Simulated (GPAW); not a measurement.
Crystal: Ga.

```
Ga
1.0
     2.71648    0.00000    0.00000
     0.00000    2.71648    0.00000
     0.00000    0.00000    2.71648
Ga
1
Direct
  0.00000 0.00000 0.00000
```

The cell was built by a generator and needn't be a form met in nature.

- Program: GPAW 26.7.0
- Task: relaxation of cell and atoms
- Functional: RPBE
- Dispersion: D3(BJ)+ATM
- Potentials or basis: the program's PAW data sets (release 1.2.1) made for this functional
- Cutoff: 600 eV
- Basis: pw
- k mesh: 10 × 10 × 10
- Occupations: fermi-dirac, width 0.05 eV
- Spin: no spin polarisation

At the start: pressure -12.4 GPa; volume 20.05 Å³/atom.

Problem. How do energy, volume and symmetry change on relaxing?

Solution. Over 5 steps the energy falls by 192.4 meV/atom and the volume is 16.08 Å³/atom (-19.8 %); space group Pm-3m (No. 221, to 0.05 Å).

Step by step:
```csv
step,energy change (eV),largest force (eV/Å),pressure (GPa),volume (Å³)
1,0.0000,0.0000,-12.40,20.05
2,-0.0936,0.0000,-10.32,18.76
3,-0.1604,0.0000,8.78,14.85
4,-0.1912,0.0000,-1.45,16.31
5,-0.1924,0.0000,-0.09,16.08
```

Final structure:
```yaml
crystal:
  lattice:
    - [2.52392, 0.00000, 0.00000]
    - [0.00000, 2.52392, 0.00000]
    - [0.00000, 0.00000, 2.52392]
  atoms:
    - { symbol: Ga, position: [0.00000, 0.00000, 0.00000] }
```

Caveat: the real-space grid changes only in steps as the cell moves; the volume moved by over 15 % at a fixed basis, so the end points are rough; pairwise dispersion overbinds metals, which lowers pressure and volume.

The GPAW run behind this took 13 s on one thread of Intel Xeon 6975P-C (Granite Rapids). The host was shared with other jobs, which can slow a run.
